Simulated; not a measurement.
# BN: sound and stiffness along [100], [110] and [111]

Theory: DFT HSE06, scalar-relativistic, plane waves, PAW. Plane waves to 420 eV; Γ-centred k mesh 8×8×8; fixed occupations. No spin polarisation.

The cell is fixed (symmetry leaves no force on the atoms) and stands under 0.0 GPa:
```yaml
crystal:
  lattice:
    - [0.00000, 1.79810, 1.79810]
    - [1.79810, 0.00000, 1.79810]
    - [1.79810, 1.79810, 0.00000]
  atoms:
    - { symbol: B, position: [0.00000, 0.00000, 0.00000] }
    - { symbol: N, position: [0.25000, 0.25000, 0.25000] }
```

The cell is the ideal cubic zincblende prototype.

With ions relaxed, on the cubic axes: C11 = 840.9, C12 = 186.5, C44 = 482.1 GPa. The density is 3.544 g/cm³.

Q: Is the crystal stable against strain, and how anisotropic is it?

A: Born's conditions hold: C11 + 2C12 = 1213.8, C11 − C12 = 654.4 and C44 = 482.1 GPa are all positive. B = (C11 + 2C12)/3 = 404.6 GPa. The two shear moduli are C44 and C′ = (C11 − C12)/2 = 327.2 GPa, so Zener's ratio is A = C44/C′ = 1.47: the tetragonal shear C′ is the soft one, as in many fcc and bcc metals and zincblende crystals. The Cauchy pressure C12 − C44 is -295.6 GPa; it would vanish for pair forces between atoms on inversion centres at zero pressure, and a negative value is usual with directional bonding, though many-body forces give one in some ionic oxides too.

Q: Give the sound speeds along the three symmetry directions.

A: The Christoffel equation gives ρv² for each branch:
```tsv
direction	branch	ρv²	GPa	v (m/s)
[100]	L	C11	840.9	15403
[100]	T (×2)	C44	482.1	11662
[110]	L	(C11 + C12 + 2C44)/2	995.7	16761
[110]	T, u ∥ [001]	C44	482.1	11662
[110]	T, u ∥ [1-10]	(C11 − C12)/2	327.2	9608
[111]	L	(C11 + 2C12 + 4C44)/3	1047.4	17190
[111]	T (×2)	(C11 − C12 + C44)/3	378.8	10338
```

In a piezoelectric crystal some branches stiffen further, which is left out.

Q: How does Young's modulus depend on direction?

A: Inverting gives S11 = 1.293, S12 = -0.235, S44 = 2.074 TPa⁻¹. Along a unit vector (l, m, n), 1/E = S11 − 2(S11 − S12 − S44/2)(l²m² + m²n² + n²l²), where the last bracket is 0, 1/4 and 1/3 for [100], [110] and [111]: E = 773, 954 and 1035 GPa. With A > 1 the body diagonal is stiffest. For a film on (001), the biaxial modulus is C11 + C12 − 2C12²/C11 = 945 GPa and the normal strain is −2C12/C11 = -0.44 times the in-plane one.

Cost: 2 runs of about 12 core-minutes in all, on AMD EPYC 9R45 (Zen 5) (shared hosts).